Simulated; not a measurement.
KCmS2 (NaFeO2-type structure)

Level of theory: DFT, PBE, scalar-relativistic, collinear spin; plane waves to 420 eV with PAW datasets, 6×6×3 k-mesh, Gaussian smearing of 0.05 eV; PAW files: the program's generated set soft_2.

```cif
data_structure
_symmetry_space_group_name_H-M 'P 1'
_symmetry_Int_Tables_number 1
_cell_length_a 7.7467
_cell_length_b 7.7467
_cell_length_c 15.4880
_cell_angle_alpha 30.992
_cell_angle_beta 30.992
_cell_angle_gamma 30.998
_cell_volume 218.65
loop_
_atom_site_label
_atom_site_type_symbol
_atom_site_fract_x
_atom_site_fract_y
_atom_site_fract_z
_atom_site_occupancy
K1 K 0.50000 0.50000 0.25000 1
Cm1 Cm 0.00000 0.00000 0.00000 1
S1 S 0.26500 0.26500 0.13312 1
S2 S 0.73500 0.73500 0.36688 1
K2 K 0.50000 0.50000 0.75000 1
Cm2 Cm 0.00000 0.00000 0.50000 1
S3 S 0.26500 0.26500 0.63312 1
S4 S 0.73500 0.73500 0.86688 1
```

The cell came from substitution into a structure type; whether the compound takes it is for experiment to say.

Magnetic state: antiferromagnetic, site spin moments Cm 6.61, -6.61 μB.

Which orbitals make up the states within about 0.6 eV of each band edge?

Valence edge: S 3p 69 %, Cm 5f 27 %. Conduction edge: Cm 5f 92 %. Shares are among the projected shells; the gap is 1.96 eV.

Density of states (tetrahedra, averaged over 0.5 eV; states/eV per cell of 8 atoms; energy in eV from the Fermi level):

```
E (eV)   DOS
 -4.10   4.3
 -3.60   3.9
 -3.10  23.0
 -2.60  22.6
 -2.10   9.9
 -1.60   8.9
 -1.10   3.4
 -0.60   0.0
 -0.10   0.0
  0.40   0.0
  0.90   3.7
  1.40  24.4
  1.90   2.7
  2.40   3.7
  2.90   3.9
  3.40   4.0
  3.90   6.1
```

Formal charges K⁺, Cm³⁺, S²⁻ leave Cm³⁺ with an open 5f⁷ shell. A part-filled shell gives a gap only if something splits it: here on each such atom exchange fills one spin channel and leaves the other empty, so the half-filled shell acts almost as a closed one, and the gap is 1.96 eV.

Without a U the empty f levels lie too low, so this edge is partly the functional's doing; with a U it could pass to the Cm d band and the gap widen.

Hund's first rule gives Cm³⁺ with 7 f electrons 7 unpaired spins, a spin moment of 7 μB; the run has 6.61 μB on Cm (atomic spheres) and 7.20 f electrons on orthogonalised orbitals. The moment is close to the ion's, so in this run the shell is localised and nearly fully polarised.

Semilocal functionals without a U place occupied f levels too high and empty ones too low, so gaps that touch them come out too small. These numbers lack spin–orbit coupling. The run wasn't fully tested for a lower electronic state. Site moments are of spin, integrated over atomic spheres.

Run time: a run of the calculation behind this (8 atoms in its input, 2 SCF iterations) took 3.5 min of wall time on 2 threads of Arm Neoverse V1, with a peak memory of 2.2 GiB. Launch command: `dft run input.yaml --threads 2 --pin off --max-ram 3072MiB --backend cpu --events-out ev --progress --plain --runs-dir out`. The host was shared with other jobs. The program was a development build.
